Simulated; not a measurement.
V, omega (AlB2-type): geometry optimisation

The calculation used DFT, r2SCAN, plane waves (500 eV) with PAW, scalar-relativistic. (PAW data from PBE, frozen cores regenerated.)

k-point mesh 9×9×12, Fermi-Dirac smearing 0.05 eV, starting moments 1.00 ×3 μB. Cell and atoms relax.

Starting structure:

```cif
data_structure
_symmetry_space_group_name_H-M 'P 1'
_symmetry_Int_Tables_number 1
_cell_length_a 4.2751
_cell_length_b 4.2751
_cell_length_c 2.6206
_cell_angle_alpha 90.000
_cell_angle_beta 90.000
_cell_angle_gamma 120.000
_cell_volume 41.48
loop_
_atom_site_label
_atom_site_type_symbol
_atom_site_fract_x
_atom_site_fract_y
_atom_site_fract_z
_atom_site_occupancy
V1 V 0.00000 0.00000 0.00000 1
V2 V 0.33333 0.66667 0.50000 1
V3 V 0.66667 0.33333 0.50000 1
```

Task: What cell does the relaxation end in?

Result: P6/mmm with a = 4.436 Å, c = 2.371 Å (c/a = 0.534); 13.47 Å³ per atom against 13.83 at the start (-2.6 %).

Task: How much energy does the relaxation gain?

Result: 122.5 meV per atom.

Task: Which magnetic state does it end in?

Result: non-magnetic.

Timing: a run of the r2SCAN relaxation behind this (3 atoms in its input) needed 2.2 min (wall time) on 2 threads of Arm Neoverse V2, with a peak memory of 0.55 GiB. The host was shared, and the program was a development build.
